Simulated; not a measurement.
# AgBiS2 (I-III-VI2 or I-V-VI2 ordering on rocksalt lattice): from bands to localised orbitals, part 2 of 2

Aim: build maximally localised Wannier functions for AgBiS2 (I-III-VI2 or I-V-VI2 ordering on rocksalt lattice) from several sets of trial orbitals, and check spreads and centres. Plan: PBE, anion s p, 6×6×6; PBE, anion s p, 4×4×4; PBE, anion p, 6×6×6; PBE, metal d and anion p, 6×6×6; PBE, metal d, 6×6×6; r2SCAN, anion s p, 6×6×6; r2SCAN, anion p, 6×6×6 (level, trial orbitals, Wannier mesh).

Plane waves, PAW; no spin-orbit coupling unless a run is so named.

## Step 6: PBE, metal d, 6×6×6

input.yaml reads:

```yaml
crystal:
  lattice:
    - [2.0143866614, 1.1630066812, 6.3356286331]
    - [-2.0143866614, 1.1630066812, 6.3356286331]
    - [0.0, -2.3260133625, 6.335628633]
  atoms:
    - { symbol: Ag, position: [1.0, 0.0, 0.0] }
    - { symbol: Bi, position: [0.5, 0.5, 0.5] }
    - { symbol: S, position: [0.252430722, 0.252430722, 0.252430722] }
    - { symbol: S, position: [0.747569278, 0.747569278, 0.747569278] }
kpoints:
  mp_grid: { grid: [6, 6, 6] }
  band_path:
    path:
      - [[0.0, 0.0, 0.0], [0.5, 0.5, 0.5], [0.8108689896639, 0.1891310103361, 0.5]]
      - [[0.5, -0.1891310103361, 0.1891310103361], [0.5, -6.969641408286e-17, 6.343693989072e-17], [0.0, 0.0, 0.0], [0.3445655051681, -0.3445655051681, 1.399362035338e-17]]
      - [[0.6554344948319, -1.680483925133e-17, 0.3445655051681], [0.5, 6.741278370438e-17, 0.5], [0.0, 0.0, 0.0]]
    npoints: 10
hamiltonian:
  xc: pbe
scf:
  occupations: { method: fixed }
  n_extra_bands: 6
output:
  forces: false
  stress: false
  eigenvalues: true
  wannier:
    kmesh: [6, 6, 6]
    projections: [{ species: Ag, l: d, shell: 4 }]
    minimise: true
    write_hr: true
    conv_tol: 1.0e-08
    max_iter: 3000
  write_density: true
  write_potential: true
  elf: true
  volumetric_format: npy
```

Command:

```bash
$ dft run input.yaml --threads 4 --pin off --max-ram 3686MiB --backend cpu --events-out ev --progress --plain --runs-dir out
```

Standard output, cut to the lines that bear on the results:

```text
Warning: RAYON_NUM_THREADS=4 ignored (pool sized by the plan → 4); use --threads N
[...]
scf.n_extra_bands = 6 over 23 filled bands (N_el = 46.0): the run solves 29 bands
[...]
Pseudopotentials: kind: paw
Pseudopotential: Ag, paw, valence charge 19, recommended cutoff 420 eV (normal), Ag.paw
Pseudopotential: Bi, paw, valence charge 15, recommended cutoff 420 eV (normal), Bi.paw
Pseudopotential: S, paw, valence charge 6, recommended cutoff 420 eV (normal), S.paw
Functional definition: PBE
[...]
Crystal: 4 atoms, lattice volume = 89.057 Å³
Basis set: ecut = 420 eV, 1749 PW (Γ), FFT grids on a1−a2, a2, −a2+a3
Bands: 29, of which v1, the nominal top of the filled ones, is band 23 counted from 1 (22 counted from 0)
Symmetry: 12 space group operations
Space group: R-3m (ITA 166), of the structure as read, at distance tolerance 4.5e-5 Å
k-points: 32 of 216
[...]
SCF iter   1: F=—  HF=-21792.140736 eV  |F-HF|=—  |Δ(HF+E_count)|=         —  Δρ=1.19e-3  dr2=3.07e-3  ethr=1.77e-3  ⟨swp⟩=4.5  Hψ=3194  notcnv=0  defer=119
[...]
SCF iter   6: F=-21792.141787 eV  HF=-21792.141787 eV  |F-HF|=1.23e-8  |Δ(HF+E_count)|=   1.36e-7  Δρ=4.22e-6  dr2=9.35e-9  ethr=2.17e-10  ⟨swp⟩=8.1  Hψ=3733  notcnv=0
[...]
NSCF: frozen V_eff on 73 k-points
NSCF: frozen V_eff on 35 k-points
the Wannier pass solved 35 of the 216 points of its mesh, and has the states at the others by symmetry: states obtained by the crystal's operations at points that were solved too leave a residual of 3.67e-13 eV (read by the count's bands and the next), within 8.33e-6 eV
SCF converged after 6 iterations
Free energy (F): -21792.141787 eV
[...]
E sigma→0 (E₀):  -21792.141787 eV
Fermi energy:    9.846731 eV
[...]
--- Band table (eV; the first three rows and the last of 32) ---
[...]
Wannier search: line search 1 of at most 3000: gauge-dependent spread (as the search counts it) 0.9328807 Å², largest recent change 7.7e-2 Å² and fall left 3.6e-4 Å² against conv_tol 1.0e-8 Å², 0 stops escaped
```

Wall time 4.6 s (4 threads of Intel Xeon Platinum 8488C (Sapphire Rapids), shared host); peak memory 0.54 GiB.

wannier.win names the bands that the functions span: combinations of 13-22 (counted from 1; 23 are filled). Combinations are drawn from entangled bands, so such a model needn't follow any one band.

The head of wannier.spreads.toml:

```toml
omega_i_ang2 = 22.603247339134803
omega_d_ang2 = 0.00000000000000000020315960400585772
omega_od_ang2 = 0.8511738758385441
omega_total_ang2 = 23.454421214973348
least_projectability = 0.6057450087242612
b_vectors_match_mmn = true
n_iter = 30
converged = true
rejected_fitted_steps = 1
```

The functions (centres in Å, on-site energies from the top of the filled bands):

```
n      x      y      z  spread (Å²)  on-site (eV)  nearest atoms  distance (Å)
1  2.014  1.163  6.336        3.505        -3.277            Ag1          0.00
2  2.014  1.163  6.336        6.474        -3.725            Ag1          0.00
3  2.014  1.163  6.336        6.461        -3.725            Ag1          0.00
4  2.014  1.163  6.336        3.510        -3.281            Ag1          0.00
5  2.014  1.163  6.336        3.504        -3.277            Ag1          0.00
```

## Step 7: r2SCAN, anion s p, 6×6×6

Edit input.yaml of step 6 so:

```diff
@@ -19,3 +19,3 @@
 hamiltonian:
-  xc: pbe
+  xc: r2scan
 scf:
@@ -29,3 +29,3 @@
     kmesh: [6, 6, 6]
-    projections: [{ species: Ag, l: d, shell: 4 }]
+    projections: [{ species: S, l: s, shell: 3 }, { species: S, l: p, shell: 3 }]
     minimise: true
@@ -34,5 +34 @@
     max_iter: 3000
-  write_density: true
-  write_potential: true
-  elf: true
-  volumetric_format: npy
```

Command:

```bash
$ dft run input.yaml --threads 4 --pin off --max-ram 3686MiB --backend cpu --events-out ev --progress --plain --runs-dir out
```

Standard output, cut to the lines that bear on the results:

```text
Warning: RAYON_NUM_THREADS=4 ignored (pool sized by the plan → 4); use --threads N
[...]
scf.n_extra_bands = 6 over 23 filled bands (N_el = 46.0): the run solves 29 bands
[...]
[... 1 set-up line as earlier in the session ...]
Pseudopotential: Ag, paw, valence charge 19, recommended cutoff 500 eV (meta_gga), Ag.paw
Pseudopotential: Bi, paw, valence charge 15, recommended cutoff 500 eV (meta_gga), Bi.paw
Pseudopotential: S, paw, valence charge 6, recommended cutoff 500 eV (meta_gga), S.paw
Functional definition: r2SCAN
[...]
Crystal: 4 atoms, lattice volume = 89.057 Å³
Basis set: ecut = 500 eV, 2303 PW (Γ), FFT grids on a1−a3, a2−a3, a3, exchange–correlation on 120×120×200 points (64 copies of the dense FFT grid, shifted against one another)
Bands: 29, of which v1, the nominal top of the filled ones, is band 23 counted from 1 (22 counted from 0)
[... 1 set-up line as earlier in the session ...]
[...]
SCF iter   1: F=—  HF=-21827.854593 eV  |F-HF|=—  |Δ(HF+E_count)|=         —  Δρ=7.56e-3  dr2=5.97e-2  dr2_τ=1.02e-2  ethr=1.77e-3  ⟨swp⟩=5.1  Hψ=3284  notcnv=0  defer=120
[...]
SCF iter   6: F=-21827.863440 eV  HF=-21827.863440 eV  |F-HF|=5.03e-9  |Δ(HF+E_count)|=   8.28e-7  Δρ=7.99e-6  dr2=4.95e-8  dr2_τ=4.76e-9  ethr=2.17e-10  ⟨swp⟩=8.2  Hψ=4874  notcnv=0
[...]
NSCF: frozen V_eff on 73 k-points
NSCF: frozen V_eff on 35 k-points
the Wannier pass solved 35 of the 216 points of its mesh, and has the states at the others by symmetry: states obtained by the crystal's operations at points that were solved too leave a residual of 4.93e-13 eV (read by the count's bands and the next), within 8.33e-6 eV
SCF converged after 6 iterations
Free energy (F): -21827.863440 eV
[...]
E sigma→0 (E₀):  -21827.863440 eV
Fermi energy:    9.690751 eV
[...]
--- Band table (eV; the first three rows and the last of 32) ---
[...]
Wannier search: line search 1 of at most 3000: gauge-dependent spread (as the search counts it) 4.5461478 Å², largest recent change 6.6e-1 Å² and fall left 3.2e-3 Å² against conv_tol 1.0e-8 Å², 0 stops escaped
```

Wall time 8.4 s (4 threads of Intel Xeon Platinum 8488C (Sapphire Rapids), shared host); peak memory 0.68 GiB.

wannier.win names the bands that the functions span: 10-11, combinations of 12-23 (counted from 1; 23 are filled). Combinations are drawn from entangled bands, so such a model needn't follow any one band.

The head of wannier.spreads.toml:

```toml
omega_i_ang2 = 33.21527424805072
omega_d_ang2 = 0.07064639987814147
omega_od_ang2 = 2.4509721085007574
omega_total_ang2 = 35.73689275642962
least_projectability = 0.6855530349505501
b_vectors_match_mmn = true
n_iter = 28
converged = true
rejected_fitted_steps = 0
```

The functions (centres in Å, on-site energies from the top of the filled bands):

```
n       x       y       z  spread (Å²)  on-site (eV)  nearest atoms  distance (Å)
1   0.000   0.000   5.146        4.253        -5.755             S3          0.35
2   0.000   0.000  13.861        4.253        -5.755             S4          0.35
3  -0.479  -0.277   4.438        4.538        -5.738             S3          0.66
4   0.479  -0.277   4.438        4.538        -5.738             S3          0.66
5   0.000   0.553   4.438        4.538        -5.738             S3          0.66
6  -0.479   0.277  14.569        4.538        -5.738             S4          0.66
7   0.479   0.277  14.569        4.538        -5.738             S4          0.66
8   0.000  -0.553  14.569        4.538        -5.738             S4          0.66
```

## Step 8: r2SCAN, anion p, 6×6×6

Edit input.yaml of step 7 so:

```diff
@@ -29,3 +29,3 @@
     kmesh: [6, 6, 6]
-    projections: [{ species: S, l: s, shell: 3 }, { species: S, l: p, shell: 3 }]
+    projections: [{ species: S, l: p, shell: 3 }]
     minimise: true
```

Command:

```bash
$ dft run input.yaml --threads 4 --pin off --max-ram 3686MiB --backend cpu --events-out ev --progress --plain --runs-dir out
```

Standard output, cut to the lines that bear on the results:

```text
Warning: RAYON_NUM_THREADS=4 ignored (pool sized by the plan → 4); use --threads N
[...]
scf.n_extra_bands = 6 over 23 filled bands (N_el = 46.0): the run solves 29 bands
[...]
[... 5 set-up lines as earlier in the session ...]
[...]
Crystal: 4 atoms, lattice volume = 89.057 Å³
Basis set: ecut = 500 eV, 2303 PW (Γ), FFT grids on a1−a3, a2−a3, a3, exchange–correlation on 120×120×200 points (64 copies of the dense FFT grid, shifted against one another)
Bands: 29, of which v1, the nominal top of the filled ones, is band 23 counted from 1 (22 counted from 0)
[... 1 set-up line as earlier in the session ...]
[...]
SCF iter   1: F=—  HF=-21827.854593 eV  |F-HF|=—  |Δ(HF+E_count)|=         —  Δρ=7.56e-3  dr2=5.97e-2  dr2_τ=1.02e-2  ethr=1.77e-3  ⟨swp⟩=5.1  Hψ=3284  notcnv=0  defer=120
[...]
SCF iter   6: F=-21827.863440 eV  HF=-21827.863440 eV  |F-HF|=5.03e-9  |Δ(HF+E_count)|=   8.28e-7  Δρ=7.99e-6  dr2=4.95e-8  dr2_τ=4.76e-9  ethr=2.17e-10  ⟨swp⟩=8.2  Hψ=4874  notcnv=0
[...]
NSCF: frozen V_eff on 73 k-points
NSCF: frozen V_eff on 35 k-points
the Wannier pass solved 35 of the 216 points of its mesh, and has the states at the others by symmetry: states obtained by the crystal's operations at points that were solved too leave a residual of 4.93e-13 eV (read by the count's bands and the next), within 8.33e-6 eV
SCF converged after 6 iterations
Free energy (F): -21827.863440 eV
[...]
E sigma→0 (E₀):  -21827.863440 eV
Fermi energy:    9.690751 eV
[...]
--- Band table (eV; the first three rows and the last of 32) ---
[...]
Wannier search: line search 1 of at most 3000: gauge-dependent spread (as the search counts it) 1.3462960 Å², largest recent change 3.7e-1 Å² and fall left 1.4e-3 Å² against conv_tol 1.0e-8 Å², 0 stops escaped
```

Run time: 9.7 s. Hardware: 4 threads of Intel Xeon Platinum 8488C (Sapphire Rapids), shared host; peak memory 0.68 GiB.

wannier.win names the bands that the functions span: combinations of 13-23 (counted from 1; 23 are filled). Combinations are drawn from entangled bands, so such a model needn't follow any one band.

The head of wannier.spreads.toml:

```toml
omega_i_ang2 = 35.99460794562505
omega_d_ang2 = 0.12467446568984455
omega_od_ang2 = 0.881932295769768
omega_total_ang2 = 37.001214707084664
least_projectability = 0.5186186290990754
b_vectors_match_mmn = true
n_iter = 21
converged = true
rejected_fitted_steps = 1
```

The functions (centres in Å, on-site energies from the top of the filled bands):

```
n       x       y       z  spread (Å²)  on-site (eV)  nearest atoms  distance (Å)
1  -0.210  -0.121   4.536        6.167        -2.934             S3          0.36
2   0.210  -0.121   4.536        6.167        -2.934             S3          0.36
3   0.000   0.242   4.536        6.167        -2.934             S3          0.36
4   0.210   0.121  14.471        6.167        -2.934             S4          0.36
5  -0.210   0.121  14.471        6.167        -2.934             S4          0.36
6   0.000  -0.242  14.471        6.167        -2.934             S4          0.36
```

## Step 9: Comparison

```
                            run  functions  total spread (Å²)  invariant part (Å²)  mean spread (Å²)   time
          PBE, anion s p, 6×6×6          8             36.757               34.087             4.595  5.1 s
          PBE, anion s p, 4×4×4          8             27.840               25.073             3.480  3.3 s
            PBE, anion p, 6×6×6          6             37.690               36.584             6.282  4.8 s
PBE, metal d and anion p, 6×6×6         11             25.934               24.838             2.358  5.6 s
            PBE, metal d, 6×6×6          5             23.454               22.603             4.691  4.6 s
       r2SCAN, anion s p, 6×6×6          8             35.737               33.215             4.467  8.4 s
         r2SCAN, anion p, 6×6×6          6             37.001               35.995             6.167  9.7 s
```

## Step 10: Results

This closing draws on all 2 parts.

```
                                     quantity                                 value
          total spread, PBE, anion s p, 6×6×6             36.76 Å² over 8 functions
          total spread, PBE, anion s p, 4×4×4             27.84 Å² over 8 functions
            total spread, PBE, anion p, 6×6×6             37.69 Å² over 6 functions
total spread, PBE, metal d and anion p, 6×6×6            25.93 Å² over 11 functions
            total spread, PBE, metal d, 6×6×6             23.45 Å² over 5 functions
       total spread, r2SCAN, anion s p, 6×6×6             35.74 Å² over 8 functions
         total spread, r2SCAN, anion p, 6×6×6             37.00 Å² over 6 functions
                     centres of the first set  0.34 to 0.66 Å from the nearest atom
```

What this shows: With PBE, anion s p, 6×6×6 the 8 functions move off the atoms, with a mean spread of 4.59 Å²; 93 % of the total is gauge invariant. The total spread goes from 27.84 Å² on 4×4×4 to 36.76 Å² on 6×6×6: finite differences in k understate it on coarse meshes. On one set and mesh the functional gives 36.76 (PBE), 35.74 (r2SCAN) Å².
